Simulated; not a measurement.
CsBr (zincblende), relaxed with r2SCAN: it is cubic, F-43m (No. 216); conventional cell a = 8.184 Å, 68.51 Å³ an atom. Around Cs lie 4 Br at 3.54 Å; around Br lie 4 Cs at 3.54 Å. One-shot G0W0@PBE in a PAW code on a 4×4×4 mesh (contour deformation, no spin-orbit coupling), from a PBE gap of 3.969 eV over the mesh points (the G0W0 gap is indirect on the mesh); the number N of bands summed and the screening cutoff rise together. No spin polarisation. The prototype was imposed, so other structures may be more stable.

```tsv
N	cutoff (eV)	1000/N	G0W0 gap (eV)
319	100	3.135	6.514
759	180	1.318	6.688
```

**Lay a straight line in 1000/N through these rows.** The slope is -0.0958 eV per unit of 1000/N and the intercept 6.814 eV.

**Predict the gap at N = 1465 (260 eV).** 6.814 + (-0.0958) × 0.683 = 6.749 eV; the run gives 6.745 eV, -0.004 eV from the line.

**With that run's result added, what limit do the last two rows suggest?** Their slope is (6.745 − 6.688)/(0.683 − 1.318) = -0.0898, which meets 1/N = 0 at 6.81 eV, against 6.814 eV from the first line. The two lines nearly agree; the k mesh isn't extrapolated.

The runs are scalar-relativistic, without spin-orbit coupling.

Time and hardware: 3 timed runs behind this (inputs of 2 atoms) took 30 s to 1.8 min of wall time each, on one NVIDIA H100 GPU, with 2 threads of AMD EPYC 7R13 (Zen 3). The hosts were shared, and the program was a development build.
